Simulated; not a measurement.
These are results of DFT PBE, scalar-relativistic, plane waves, PAW, not measurements. All cells share a 420 eV cutoff and Γ-centred k meshes spaced at most about 0.3 Å⁻¹ (about 0.25 or finer for metals, 2π included). Spin is collinear in cells that carry moments; the others ran without spin or lost their moments.

Temperature and zero-point effects are left out.

Question: Which of these relaxed structures of CsLiCr2Te2S3 is the lowest in energy?
A.
(parallel moments up to 2.1 μB, with smaller opposite ones on Te)
Space group R32:H (No. 155). a = 6.639 Å, b = 6.639 Å, c = 20.639 Å, α = 90.00°, β = 90.00°, γ = 120.00°
```tsv
atom	site	symmetry	x	y	z
Cs	3a	32	0.0000	0.0000	0.0000
Li	3b	32	0.3333	0.6667	0.1667
Cr	6c	3.	0.6667	0.3333	0.1318
Te	6c	3.	0.6667	0.3333	0.0132
S	9e	.2	0.9696	0.6667	0.1667
```

B.
(parallel moments up to 2.7 μB)
Space group P3m1 (No. 156). a = 3.604 Å, b = 3.604 Å, c = 19.067 Å, α = 90.00°, β = 90.00°, γ = 120.00°
```json
{"atom": "Cs", "site": "1a", "symmetry": "3m.", "x": "0.0000", "y": "0.0000", "z": "0.3740"}
{"atom": "Li", "site": "1c", "symmetry": "3m.", "x": "0.6667", "y": "0.3333", "z": "0.0161"}
{"atom": "Cr", "site": "1a", "symmetry": "3m.", "x": "0.0000", "y": "0.0000", "z": "0.8664"}
{"atom": "Cr", "site": "1b", "symmetry": "3m.", "x": "0.3333", "y": "0.6667", "z": "0.1683"}
{"atom": "Te", "site": "1b", "symmetry": "3m.", "x": "0.3333", "y": "0.6667", "z": "0.5389"}
{"atom": "Te", "site": "1c", "symmetry": "3m.", "x": "0.6667", "y": "0.3333", "z": "0.7728"}
{"atom": "S", "site": "1a", "symmetry": "3m.", "x": "0.0000", "y": "0.0000", "z": "0.1003"}
{"atom": "S", "site": "1b", "symmetry": "3m.", "x": "0.3333", "y": "0.6667", "z": "0.9292"}
{"atom": "S", "site": "1c", "symmetry": "3m.", "x": "0.6667", "y": "0.3333", "z": "0.2341"}
```

C.
(no moments)
Space group Cm (No. 8). a = 7.161 Å, b = 9.874 Å, c = 8.122 Å, α = 90.00°, β = 111.98°, γ = 90.00°
```csv
atom,site,symmetry,x,y,z
Cs,2a,m,0.0774,0.0000,0.0196
Li,2a,m,0.5868,0.0000,0.5578
Cr,4b,1,0.2877,0.2087,0.5630
Te,4b,1,0.6901,0.1518,0.2887
S,4b,1,0.6099,0.7716,0.7173
S,2a,m,0.2279,0.0000,0.4936
```

D.
(parallel moments up to 2.4 μB, with smaller opposite ones on S and Te)
Space group Pmmm (No. 47). a = 4.252 Å, b = 5.354 Å, c = 10.328 Å, α = 90.00°, β = 90.00°, γ = 90.00°
```csv
atom,site,symmetry,x,y,z
Cs,1a,mmm,0.0000,0.0000,0.0000
Li,1c,mmm,0.0000,0.0000,0.5000
Cr,2t,mm2,0.5000,0.5000,0.7823
Te,2s,mm2,0.5000,0.0000,0.6937
S,1f,mmm,0.5000,0.5000,0.0000
S,2r,mm2,0.0000,0.5000,0.7098
```

Answer: B. The next of these, A, lies 61 meV/atom higher. Counting S or Te atoms around Cr, Cs and Li (for each partner element, those within 1.25 times its shortest distance or 1.15 times the sum of covalent radii, where it is the nearest in units of that sum or under 1.3; a plus sign parts groups by distance over the sum of covalent radii): B has Cs 6, Li 6, Cr 6; A has Cs 6+6, Li 3, Cr 4; C has Cs 11, Li 5, Cr 4; D has Cs 8+4, Li 4, Cr 5. C holds Te–Te pairs (shortest 3.00 Å) (bonds between like non-metal atoms; other contacts aren't counted). All come from invented guesses. The lowest form computed isn't among them: it has space group P1 (No. 1), 24.1 Å³/atom and lies 17 meV/atom below the best shown.

No dispersion correction is applied, so the spacing and binding between layers, chains or molecules are poorly described (P3m1), and this can change margins and order among such cells. Spin–orbit coupling, which can matter for Te, is left out. No Hubbard U is applied to the 3d shell of Cr. Another magnetic order may lie lower. Cells relaxed within their symmetry can be saddle points. Some structure types and database cells were kept out of the candidates from the start, so a known form may be missing.
